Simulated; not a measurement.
A relaxed cell of BeTe is given with its symmetry left out. The cell was found from a structure generator's guess, not taken from experiment.

Level of theory: DFT PBE, scalar-relativistic, plane waves, PAW. Cutoff 420 eV, Γ-centred mesh, Gaussian smearing, no spin polarisation.

```xyz
4
Lattice="1.9808 1.1436 7.9175 -1.9808 1.1436 7.9175 0.0000 -2.2873 7.9175" Properties=species:S:1:pos:R:3 pbc="T T T"
Be    0.0000    0.0000    3.1615
Be    0.0000    0.0000   20.5909
Te    0.0000    0.0000    5.6746
Te    0.0000    0.0000   18.0779
```

Energies over the elements count from the elements' standard structures at the same level, with no fitted energy shifts.

**Question.** What space group does it have?

**Answer.** R-3m (No. 166). Conventional cell: a = 3.962 Å, c = 23.752 Å. Around Be lie 4 Te at 2.46–2.51 Å and 3 Be at 2.79 Å; Te is surrounded by 4 Be at 2.46–2.51 Å.

**Question.** What is its formation energy per atom?

**Answer.** −0.284 eV/atom. It lies below the elements, which doesn't yet make it stable against other compounds or structures.

**Question.** Is it a metal?

**Answer.** No, the gap on the 12×12×12 mesh is 1.99 eV.

The last run used a 12×12×12 mesh for its 4-atom cell and Gaussian smearing of 0.02 eV. Weakly bound directions are ill-defined at this level, which has no dispersion term. These runs have no spin–orbit coupling, which can matter for Te. Kohn–Sham gaps at this level usually fall short of measured ones. The missing spin–orbit coupling can work the other way here. The reference form of Te is held partly by dispersion forces, which this level lacks. Symmetry constrained the relaxation, so the result can be a saddle point.

Wall times with 4 atoms in the input, where recorded: PBE single point, 3.5 s; PBE cell relaxation, 51 s. They ran on one thread of Arm Neoverse V2. Launch command: `dft run input.yaml --threads 1 --pin off --max-ram 3072MiB --backend cpu --events-out ev --progress --plain --runs-dir out`. This isn't a like-for-like benchmark. The hosts were shared with other jobs. The program was a development build.
